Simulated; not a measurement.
# Ionic part of the dielectric constant of LiFeCl$_{4}$, mode by mode

Method: DFT PBE, scalar-relativistic, plane waves, PAW. Plane waves to 420 eV; Γ-centred k mesh 6×6×6; Gaussian smearing of 0.02 eV. Collinear spin, site moments 0.0, 3.6, 0.2, 0.2, 0.2, 0.2 μB. Phonons by linear response, acoustic sum rule imposed.

Space group R3m (No. 160), trigonal, a = 7.410 Å, c = 10.524 Å. Li has 3 Cl at 2.45 Å; around Fe lie 4 Cl at 2.13–2.24 Å; Cl on a site of symmetry m has 1 Fe at 2.24 Å and 1 Li at 2.45 Å; around Cl on a site of symmetry 3m lies 1 Fe at 2.13 Å.

The structure comes from a generated guess, relaxed at this level; another structure or a mixture of phases may lie lower. No dispersion correction is applied, so modes and constants that involve weak contacts between layers, chains or molecules come out too soft.

The primitive cell has V = 166.82 Å³ and ε∞,zz = 3.012. Each polar mode adds Δε = (4.92064×10⁷/V)·S/ν² along z, with S its oscillator strength in e²/amu, ν in cm⁻¹ and V in Å³.

Q: From these modes, find each Δε and ε0,zz.
```csv
ν (cm⁻¹),S_zz (e²/amu)
131.95,0.01934
152.21,0.1851
309.44,0.00369
411.61,0.1391
```

A:
```json
{"ν (cm⁻¹)": "131.95", "Δε": "0.33"}
{"ν (cm⁻¹)": "152.21", "Δε": "2.36"}
{"ν (cm⁻¹)": "309.44", "Δε": "0.01"}
{"ν (cm⁻¹)": "411.61", "Δε": "0.24"}
```

The sum is 2.94, so ε0,zz = 5.95; the run's tensor has 5.95.

Q: Where do the longitudinal modes lie for a wave vector along z?

A: At 133.54, 201.86, 310.08, 430.16 cm⁻¹. The Lyddane–Sachs–Teller product Π(ν_LO/ν_TO)² = 1.98 agrees with ε0/ε∞ = 1.98.

The PBE phonon run behind this took 2.7 min of wall time on 3 threads of AMD EPYC 9R45 (Zen 5), with a peak memory of 3.7 GiB. Launch command: `dft run input.yaml --threads 3 --pin off --max-ram 7680MiB --backend cpu --events-out ev --progress --plain --runs-dir out`. The host was shared, so the time is rough. The program was a development build.
